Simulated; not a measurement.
**Equation of state of palladium, dhcp**

Theory: DFT, RPBE, plane waves (420 eV) with PAW, scalar-relativistic. (PAW data from PBE, frozen cores regenerated.)

The cell is scaled uniformly from the relaxed one, with fractional coordinates and shape fixed. Energies are extrapolated to zero smearing, pressures are those at the given smearing. Magnetic state: ferromagnetic.

```tsv
V (Å³/atom)	E − E₀ (meV/atom)	P (GPa)	sphere moment (μB)
13.916	141.5	26.87	0.25
14.548	58.1	15.65	0.33
15.181	13.8	6.97	0.38
15.813	0.0	0.26	0.40
16.446	9.6	-4.90	0.42
17.078	37.1	-8.85	0.43
17.711	78.4	-11.84	0.43
```

Fit a third-order Birch-Murnaghan equation.

V₀ = 15.84 Å³/atom, B₀ = 146 GPa, B₀′ = 5.5.

Run times: 7 timed runs behind this (RPBE equation of state; inputs of 4 atoms) needed 16 to 34 s of wall time each (median 21 s), on 2 threads (processor not recorded). The program was a development build.
